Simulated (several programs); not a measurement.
# SnBr₂ (1T monolayer) from semi-empirical methods to plane-wave DFT

SnBr₂ as a 1T monolayer, relaxed with r2SCAN in the unnamed code, was computed with several methods. The sheet's in-plane cell has a = 4.344 Å, b = 4.344 Å (γ = 120.0°), and its outermost atoms lie 3.32 Å apart along the normal. Sn is surrounded by 6 Br at 3.01 Å; Br is surrounded by 3 Sn at 3.01 Å. The cell comes from a prototype generator: it can be a known phase or a hypothetical one. Spin polarisation is off.

```yaml
crystal:
  lattice:
    - [4.34389, 0.00000, 0.00000]
    - [-2.17195, 3.76192, 0.00000]
    - [0.00000, 0.00000, 29.97390]
  atoms:
    - { symbol: Sn, position: [0.00000, 0.00000, 0.30026] }
    - { symbol: Br, position: [0.33333, 0.66667, 0.35564] }
    - { symbol: Br, position: [0.66667, 0.33333, 0.24488] }
```
Two periodic directions, a and b.

Gaps and times are for a single point on this cell. Times are rough, from shared hosts (AMD EPYC 7R13 Processor; Intel Xeon Platinum 8488C; NVIDIA H100 80GB HBM3), and each method has its own mesh and cell size. PM6 (MOPAC), PM7 (MOPAC), GFN1-xTB (tblite), GFN2-xTB (tblite) treat a cluster of cells at its zone centre, which samples few k points: where these miss a band edge, the gap comes out too large for that reason alone. Gaps from k meshes are read at a limited set of points (mesh, symmetry points, PBE's band edges), so each method's own least gap may be somewhat smaller. xTB and the PM methods were fitted mostly to molecules, and can miss a solid's gap by electronvolts. Minimal bases can be far off for gaps. Times of the plane-wave ladder aren't listed, since it ran on unlike processors and cards. GLLB-SC's gap includes the derivative discontinuity. d marks a direct gap, i an indirect one (no mark: not told apart), a dash a value that wasn't computed or didn't pass its checks.

```csv
method,kind,gap (eV),atoms computed,processor time
PM7 (MOPAC),semi-empirical,7.40,cluster,–
GFN1-xTB (tblite),tight binding,3.81,cluster,–
PM6 (MOPAC),semi-empirical,5.77,cluster,–
GFN2-xTB (tblite),tight binding,5.52,cluster,–
light PBE (260 eV and a coarse mesh),light plane-wave,2.20 i,3,2.8 s
PBE/single zeta (GPAW),small basis,1.96 i,3,–
LDA,semilocal,2.01 i,3,–
PBE,semilocal,2.16 i,3,–
PBE+SOC,semilocal,2.10 i,3,–
r2SCAN,semilocal,2.49 i,3,–
HSE06,hybrid,2.93 i,3,–
PBE0,hybrid,3.61 i,3,–
GLLB-SC (GPAW),model potential,3.77,3,–
HSE06+SOC,hybrid,2.86 i,3,–
r2SCANh,hybrid,3.01 i,3,–
r2SCAN0,hybrid,3.81 i,3,–
```

Against HSE06 (2.93 eV) and with closed or daggered gaps left aside, the nearest gap at the points sampled is that of HSE06+SOC (-0.07 eV) and the farthest that of PM7 (MOPAC) (+4.47 eV). HSE06 is only a yardstick of convenience, and nearness to it can be luck.

Only the rows marked +SOC include spin-orbit coupling.
